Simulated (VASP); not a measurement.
# SrTiO3 (Pm-3m) in VASP: further runs

The runs below take SrTiO3 through relaxation of cell and atoms, electrostatic potential, with r2SCAN.

All numbers are computed with VASP 6.6.1; they aren't measurements. Logs are shortened: lines on timing, memory, paths and dates and some standing lists are left out, and cuts for length are marked.

### Step 1. Starting point

The structure is cubic, space group Pm-3m (No. 221). The conventional cell has a = 3.900 Å, b = 3.900 Å, c = 3.900 Å, α = 90.00°, β = 90.00°, γ = 90.00°. Around Sr (site symmetry m-3m) lie 12 O at 2.76 Å. Ti (site symmetry m-3m) is surrounded by 6 O at 1.95 Å. Around O (site symmetry 4/mmm) lie 2 Ti at 1.95 Å.

The cell was built by a generator and needn't be a form met in nature.

### Step 2. Relaxation of cell and atoms, r2SCAN

Input file INCAR:

```
  PREC = Accurate
  ENCUT = 600
  EDIFF = 1E-7
  ISMEAR = 0
  SIGMA = 0.02
  LREAL = F
  LASPH = T
  NELM = 120
  ALGO = Normal
  ISIF = 3
  LWAVE = F
  LCHARG = F
  METAGGA = R2SCAN
  LMIXTAU = T
  IBRION = 2
  NSW = 40
  EDIFFG = -0.005
  KPAR = 2
```

Input file KPOINTS:

```
regular mesh
0
Gamma
  8 8 8
```

Input file POSCAR:

```
SrTiO3
1.0
    3.9000000000      0.0000000000      0.0000000000
    0.0000000000      3.9000000000      0.0000000000
    0.0000000000      0.0000000000      3.9000000000
Sr Ti O
1 1 3
Direct
    0.0000000000      0.0000000000      0.0000000000
    0.5000000000      0.5000000000      0.5000000000
    0.5000000000      0.5000000000      0.0000000000
    0.0000000000      0.5000000000      0.5000000000
    0.5000000000      0.0000000000      0.5000000000
```

Potentials or basis: VASP PAW PBE potentials, release 64 (Sr_sv, Ti_sv, O).

Run with:

```bash
> cat potpaw_PBE.64/Sr_sv/POTCAR potpaw_PBE.64/Ti_sv/POTCAR potpaw_PBE.64/O/POTCAR > POTCAR
> mpirun -np 2 vasp_std > vasp.out
```

OUTCAR:

```text
PREC = Accurate
   ENCUT = 600
   EDIFF = 1E-7
   ISMEAR = 0
   LREAL = F
   LASPH = T
   NELM = 120
   ISIF = 3
   METAGGA = R2SCAN
   IBRION = 2
   NSW = 40
   EDIFFG = -0.005

 ion  position               nearest neighbor table
   1  0.000  0.000  0.000-   3 2.76   4 2.76   5 2.76   4 2.76   5 2.76   3 2.76   4 2.76   4 2.76
                             3 2.76   5 2.76   5 2.76   3 2.76   2 3.38   2 3.38   2 3.38   2 3.38
   2  0.500  0.500  0.500-   3 1.95   4 1.95   5 1.95   3 1.95   5 1.95   4 1.95   1 3.38   1 3.38
                             1 3.38   1 3.38   1 3.38   1 3.38   1 3.38   1 3.38
   3  0.500  0.500  0.000-   2 1.95   2 1.95   1 2.76   1 2.76   1 2.76   1 2.76
   4  0.000  0.500  0.500-   2 1.95   2 1.95   1 2.76   1 2.76   1 2.76   1 2.76
   5  0.500  0.000  0.500-   2 1.95   2 1.95   1 2.76   1 2.76   1 2.76   1 2.76

  LATTYP: Found a simple cubic cell.
 ALAT       =     3.9000000000

  Lattice vectors:

 A1 = (   3.9000000000,   0.0000000000,   0.0000000000)
 A2 = (   0.0000000000,   3.9000000000,   0.0000000000)
 A3 = (   0.0000000000,   0.0000000000,   3.9000000000)

Analysis of symmetry for initial positions (statically):
=====================================================================
 Subroutine PRICEL returns:
 Original cell was already a primitive cell.

 Routine SETGRP: Setting up the symmetry group for a
 simple cubic supercell.

 Subroutine GETGRP returns: Found 48 space group operations
 (whereof 48 operations were pure point group operations)
 out of a pool of 48 trial point group operations.

The static configuration has the point symmetry O_h .

Analysis of symmetry for dynamics (positions and initial velocities):
=====================================================================
 Subroutine PRICEL returns:
 Original cell was already a primitive cell.

 Routine SETGRP: Setting up the symmetry group for a
 simple cubic supercell.

 Subroutine GETGRP returns: Found 48 space group operations
 (whereof 48 operations were pure point group operations)
 out of a pool of 48 trial point group operations.

The dynamic configuration has the point symmetry O_h .

 Subroutine INISYM returns: Found 48 space group operations
 (whereof 48 operations are pure point group operations),
 and found     1 'primitive' translations

----------------------------------------------------------------------------------------

                                     Primitive cell

  volume of cell :      59.3190

  direct lattice vectors                    reciprocal lattice vectors
     3.900000000  0.000000000  0.000000000     0.256410256  0.000000000  0.000000000
     0.000000000  3.900000000  0.000000000     0.000000000  0.256410256  0.000000000
     0.000000000  0.000000000  3.900000000     0.000000000  0.000000000  0.256410256

  length of vectors
     3.900000000  3.900000000  3.900000000     0.256410256  0.256410256  0.256410256

  position of ions in fractional coordinates (direct lattice)
     0.000000000  0.000000000  0.000000000
     0.500000000  0.500000000  0.500000000
     0.500000000  0.500000000  0.000000000
     0.000000000  0.500000000  0.500000000
     0.500000000  0.000000000  0.500000000

  ion indices of the primitive-cell ions
   primitive index   ion index
                 1           1
                 2           2
                 3           3
                 4           4
                 5           5

----------------------------------------------------------------------------------------

 KPOINTS: regular mesh

Automatic generation of k-mesh.
 Grid dimensions read from file:
 generate k-points for:    8    8    8

 Generating k-lattice:

  Cartesian coordinates                     Fractional coordinates (reciprocal lattice)
     0.032051282  0.000000000  0.000000000     0.125000000  0.000000000  0.000000000
     0.000000000  0.032051282  0.000000000     0.000000000  0.125000000  0.000000000
     0.000000000  0.000000000  0.032051282     0.000000000  0.000000000  0.125000000

  Length of vectors
     0.032051282  0.032051282  0.032051282

  Shift w.r.t. Gamma in fractional coordinates (k-lattice)
     0.000000000  0.000000000  0.000000000

 Subroutine IBZKPT returns following result:
 ===========================================

 Found     35 irreducible k-points:

 Following reciprocal coordinates:
            Coordinates               Weight
  0.000000  0.000000  0.000000      1.000000
  0.125000  0.000000  0.000000      6.000000
  0.250000  0.000000  0.000000      6.000000
  0.375000  0.000000  0.000000      6.000000
  0.500000  0.000000  0.000000      3.000000
  0.125000  0.125000  0.000000     12.000000
[... 16 lines left out ...]
  0.375000  0.375000  0.125000     24.000000
  0.500000  0.375000  0.125000     24.000000
 [... further k-points ...]
   k-points           NKPTS =     35   k-points in BZ     NKDIM =     35   number of bands    NBANDS=     24
   number of dos      NEDOS =    301   number of ions     NIONS =      5
   total plane-waves  NPLWV =  32768
   dimension x,y,z NGX =    32 NGY =   32 NGZ =   32
   dimension x,y,z NGXF=    64 NGYF=   64 NGZF=   64
   ions per type =               1   1   3
   NGX,Y,Z   is equivalent  to a cutoff of  13.64, 13.64, 13.64 a.u.
   NGXF,Y,Z  is equivalent  to a cutoff of  27.28, 27.28, 27.28 a.u.
 SYSTEM =  unknown system
   PREC   = accura    normal or accurate (medium, high low for compatibility)
   ISTART =      0    job   : 0-new  1-cont  2-samecut
   ICHARG =      2    charge: 1-file 2-atom 10-const
   ISPIN  =      1    spin polarized calculation?
   LNONCOLLINEAR =      F non collinear calculations
   LSORBIT =      F    spin-orbit coupling
   LASPH  =      T    aspherical Exc in radial PAW
   ENCUT  =  600.0 eV  44.10 Ry    6.64 a.u.   7.79  7.79  7.79*2*pi/ulx,y,z
   NELM   =    120;   NELMIN=  2; NELMDL= -5     # of ELM steps
   EDIFF  = 0.1E-06   stopping-criterion for ELM
   LREAL  =      F    real-space projection
   EDIFFG = -.5E-02   stopping-criterion for IOM
   NSW    =     40    number of steps for IOM
   IBRION =      2    ionic relax: 0-MD 1-quasi-New 2-CG
   NFREE  =      1    steps in history (QN), initial steepest desc. (CG)
   ISIF   =      3    stress and relaxation
   ISYM   =      2    0-nonsym 1-usesym 2-fastsym
   POTIM  = 0.5000    time-step for ionic-motion
   TEBEG  =    0.0;   TEEND  =   0.0 temperature during run
   PSTRESS=    0.0 pullay stress
   NELECT =      40.0000    total number of electrons
   NUPDOWN=      -1.0000    fix difference up-down
   EMIN   =  10.00;   EMAX   =-10.00  energy-range for DOS
   EFERMI =   0.00;   METHOD = LEGACY
   ISMEAR =     0;   SIGMA  =   0.02  broadening in eV -4-tet -1-fermi 0-gaus
   EFERMI_NEDOS =   21; number of points for ismear=-14 and -15
   IALGO  =     38    algorithm
   IMIX   =      4    mixing-type and parameters
     AMIX     =   0.40;   BMIX     =  1.00
     AMIX_MAG =   1.60;   BMIX_MAG =  1.00
  volume/ion in A,a.u.               =      11.86        80.06
  Fermi-wavevector in a.u.,A,eV,Ry     =   1.435589  2.712870 28.040474  2.060917
  Thomas-Fermi vector in A             =   2.554871
   LORBIT       =      0    0 simple, 1 ext, 2 COOP (PROOUT), +10 PAW based schemes
   METAGGA = R2SCAN    functional components
   LHFCALC =     F    Hartree Fock is set to
   AEXX    =    0.0000 exact exchange contribution
   IVDW    =     0    specifies the selected vdW correction
   LEPSILON=     F    determine dielectric tensor
   LRPA    =     F    only Hartree local field effects (RPA)
 conjugate gradient relaxation of ions
 non-spin polarized calculation
 Gauss-broadening in eV      SIGMA  =   0.02
  energy-cutoff  :      600.00
  volume of cell :       59.32
 maximum number of plane-waves:      2000
 NGX is ok and might be reduce to    32
   NGX = 15   NGY = 15   NGZ = 15

--------------------------------------- Ionic step        1  -------------------------------------------

 number of electron      39.9999980 magnetization

 Free energy of the ion-electron system (eV)
  ---------------------------------------------------
  ext. energy  EPLUGINS =         0.00000000
  ---------------------------------------------------
  free energy    TOTEN  =       -63.33465074 eV

  energy without entropy =      -63.33465074  energy(sigma->0) =      -63.33465074

------------------------ aborting loop because EDIFF is reached ----------------------------------------

  FORCE on cell =-STRESS in cart. coord.  units (eV):
  Direction    XX          YY          ZZ          XY          YZ          ZX
  --------------------------------------------------------------------------------------
  -------------------------------------------------------------------------------------
  Total        0.6710750      0.6710750      0.6710750     -0.0000000     -0.0000000      0.0000000
  in kB       18.1254086     18.1254086     18.1254086     -0.0000000     -0.0000000      0.0000000
  external PRESSURE =      18.1254086 kB  Pullay stress =       0.0000000 kB

 VOLUME and BASIS-vectors are now :
 -----------------------------------------------------------------------------
  energy-cutoff  :      600.00
  volume of cell :       59.32
      direct lattice vectors                 reciprocal lattice vectors
     3.900000000  0.000000000  0.000000000     0.256410256  0.000000000  0.000000000
     0.000000000  3.900000000  0.000000000     0.000000000  0.256410256  0.000000000
     0.000000000  0.000000000  3.900000000     0.000000000  0.000000000  0.256410256
[... 40 lines left out ...]
 POSITION                                       TOTAL-FORCE (eV/Angst)
 -----------------------------------------------------------------------------------
      0.00000      0.00000      0.00000        -0.000000     -0.000000      0.000000
      1.96263      1.96263      1.96263         0.000000     -0.000000      0.000000
      1.96263      1.96263     -0.00000        -0.000000     -0.000000      0.000000
     -0.00000      1.96263      1.96263         0.000000     -0.000000      0.000000
      1.96263     -0.00000      1.96263        -0.000000      0.000000      0.000000
 -----------------------------------------------------------------------------------
    total drift:                                0.000000     -0.000000     -0.000000

  FREE ENERGIE OF THE ION-ELECTRON SYSTEM (eV)
  ---------------------------------------------------
  free  energy   TOTEN  =       -63.3343180753 eV

  energy  without entropy=      -63.3343180753  energy(sigma->0) =      -63.33431808

--------------------------------------- Ionic step        3  -------------------------------------------

 number of electron      39.9999977 magnetization

 Free energy of the ion-electron system (eV)
  ---------------------------------------------------
  ext. energy  EPLUGINS =         0.00000000
  ---------------------------------------------------
  free energy    TOTEN  =       -63.33777540 eV

  energy without entropy =      -63.33777540  energy(sigma->0) =      -63.33777540

 E-fermi :   3.9369     XC(G=0): -11.9017

 val. band max:        3.8017090818   @ k =   0.5000   0.5000   0.5000
 cond. band min:       6.0672019067   @ k =   0.0000   0.0000   0.0000
 fundamental gap:      2.2654928249
 Fermi energy:         3.9369372740

 k-point     1 :       0.0000    0.0000    0.0000
  band No.  band energies     occupation
      1     -54.8955      2.00000
      2     -30.0889      2.00000
      3     -30.0889      2.00000
      4     -30.0888      2.00000
      5     -30.0840      2.00000
      6     -14.5966      2.00000
[... 16 lines left out ...]
     23       6.0672      0.00000
     24       8.3595      0.00000
[... 598 lines left out ...]
      2     -30.1755      2.00000
      3     -30.1523      2.00000
      4     -30.0952      2.00000
      5     -30.0311      2.00000
      6     -14.0679      2.00000
[... 16 lines left out ...]
     23       8.3467      0.00000
     24       9.8783      0.00000

 [... further k-points ...]

------------------------ aborting loop because EDIFF is reached ----------------------------------------

  FORCE on cell =-STRESS in cart. coord.  units (eV):
  Direction    XX          YY          ZZ          XY          YZ          ZX
  --------------------------------------------------------------------------------------
  -------------------------------------------------------------------------------------
  Total        0.0040309      0.0040309      0.0040309     -0.0000000      0.0000000     -0.0000000
  in kB        0.1078546      0.1078546      0.1078546     -0.0000000      0.0000000     -0.0000000
  external PRESSURE =       0.1078546 kB  Pullay stress =       0.0000000 kB

 VOLUME and BASIS-vectors are now :
 -----------------------------------------------------------------------------
  energy-cutoff  :      600.00
  volume of cell :       59.88
      direct lattice vectors                 reciprocal lattice vectors
     3.912236165 -0.000000000  0.000000000     0.255608291  0.000000000  0.000000000
    -0.000000000  3.912236165 -0.000000000     0.000000000  0.255608291  0.000000000
    -0.000000000 -0.000000000  3.912236165    -0.000000000  0.000000000  0.255608291

 POSITION                                       TOTAL-FORCE (eV/Angst)
 -----------------------------------------------------------------------------------
      0.00000      0.00000      0.00000        -0.000000     -0.000000      0.000000
      1.95612      1.95612      1.95612         0.000000     -0.000000      0.000000
      1.95612      1.95612     -0.00000        -0.000000     -0.000000      0.000000
     -0.00000      1.95612      1.95612         0.000000     -0.000000      0.000000
      1.95612     -0.00000      1.95612        -0.000000      0.000000      0.000000
 -----------------------------------------------------------------------------------
    total drift:                                0.000000     -0.000000     -0.000000

  FREE ENERGIE OF THE ION-ELECTRON SYSTEM (eV)
  ---------------------------------------------------
  free  energy   TOTEN  =       -63.3377753971 eV

  energy  without entropy=      -63.3377753971  energy(sigma->0) =      -63.33777540

 reached required accuracy - stopping structural energy minimisation
```

It took 2.9 min on 2 MPI ranks of Intel Xeon Platinum 8488C (Sapphire Rapids), shared host; peak memory 0.24 GiB.

Results:

- Free energy: -63.3378 eV
- Relaxed volume: 11.98 Å³/atom
- Relaxed cell: a = 3.912 Å, b = 3.912 Å, c = 3.912 Å, α = 90.00°, β = 90.00°, γ = 90.00°
- Space group after relaxing (to 0.05 Å): Pm-3m (No. 221)
- Energy gained by relaxing: 0.6 meV/atom
- Ionic steps: 3
- Pressure after relaxing: 0.0 GPa
- Band gap on the k mesh: 2.27 eV, indirect (least direct gap 2.65 eV)

Step by step:
```
step  energy change (eV)  largest force (eV/Å)  pressure (GPa)  volume (Å³)
   1              0.0000                0.0000            1.81        59.32
   2              0.0003                0.0000           -1.83        60.48
   3             -0.0031                0.0000            0.01        59.88
```

Final structure:
```
Sr Ti O
1.0
     3.91224    0.00000    0.00000
     0.00000    3.91224    0.00000
     0.00000    0.00000    3.91224
Sr Ti O
1 1 3
Direct
  0.00000 0.00000 0.00000
  0.50000 0.50000 0.50000
  0.50000 0.50000 0.00000
  0.00000 0.50000 0.50000
  0.50000 0.00000 0.50000
```

Levels at points of the mesh, in eV from the valence-band top:
```csv
k point,band 16,band 17,band 18,band 19,band 20,band 21,band 22,band 23,band 24
"(0.00, 0.00, 0.00)",-1.20,-1.20,-0.39,-0.39,-0.39,2.27,2.27,2.27,4.56
"(0.50, 0.00, 0.00)",-2.35,-2.35,-1.99,-0.77,-0.77,2.43,4.15,4.15,4.57
"(0.50, 0.50, 0.00)",-2.84,-1.80,-1.60,-1.60,-0.09,4.16,4.16,4.64,5.60
"(0.50, 0.50, 0.50)",-3.78,-3.78,0.00,0.00,0.00,4.85,4.85,4.85,7.61
```

Caveat: the PAW data sets were made with another functional, which shifts forces and pressure a little.

### Step 3. Electrostatic potential, r2SCAN

This run uses another cell than the first one, of 11.98 Å³/atom, 1.009 times its volume.

Input file INCAR:

```
SYSTEM = SrTiO3
ALGO = Normal
EDIFF = 1E-7
ENCUT = 520
ISIF = 2
ISMEAR = 0
KPAR = 2
LASPH = .TRUE.
LCHARG = .TRUE.
LMIXTAU = .TRUE.
LREAL = .FALSE.
LVHAR = .TRUE.
LWAVE = .FALSE.
METAGGA = R2SCAN
NELM = 60
PREC = Accurate
SIGMA = 0.02
```

Input file KPOINTS:

```
k-points
0
G
  8 8 8
  0 0 0
```

Input file POSCAR:

```
SrTiO3                                  
1.0
    3.9122361654     -0.0000000000      0.0000000000
   -0.0000000000      3.9122361654     -0.0000000000
   -0.0000000000     -0.0000000000      3.9122361654
  Sr              Ti              O             
     1     1     3
Direct
     0.0000000000000000    0.0000000000000000    0.0000000000000000
     0.5000000000000000    0.5000000000000000    0.5000000000000000
     0.5000000000000000    0.5000000000000000    0.0000000000000000
     0.0000000000000000    0.5000000000000000    0.5000000000000000
     0.5000000000000000    0.0000000000000000    0.5000000000000000
```

Potentials or basis: VASP PAW PBE potentials, release 64 (Sr_sv, Ti_sv, O).

Run with:

```bash
> cat potpaw_PBE.64/Sr_sv/POTCAR potpaw_PBE.64/Ti_sv/POTCAR potpaw_PBE.64/O/POTCAR > POTCAR
> mpirun -np 2 vasp_std > vasp.out
```

It took 97 s on 2 MPI ranks of Intel Xeon Platinum 8488C (Sapphire Rapids), shared host; peak memory 0.2 GiB.

Results (log left out):

```yaml
Free_energy: -63.3308 eV
Pressure: 0.1 GPa
Band_gap_on_the_k_mesh: 2.26 eV, indirect (least direct gap 2.65 eV)
```

Levels at points of the mesh, in eV from the valence-band top:
| k point | band 16 | band 17 | band 18 | band 19 | band 20 | band 21 | band 22 | band 23 | band 24 |
| --- | --- | --- | --- | --- | --- | --- | --- | --- | --- |
| (0.00, 0.00, 0.00) | -1.20 | -1.20 | -0.39 | -0.39 | -0.39 | 2.26 | 2.26 | 2.26 | 4.56 |
| (0.50, 0.00, 0.00) | -2.35 | -2.35 | -1.99 | -0.77 | -0.77 | 2.42 | 4.15 | 4.15 | 4.57 |
| (0.50, 0.50, 0.00) | -2.84 | -1.80 | -1.60 | -1.60 | -0.09 | 4.16 | 4.16 | 4.64 | 5.60 |
| (0.50, 0.50, 0.50) | -3.78 | -3.78 | 0.00 | 0.00 | 0.00 | 4.85 | 4.85 | 4.85 | 7.61 |

Caveat: the PAW data sets were made with another functional, which shifts forces and pressure a little.
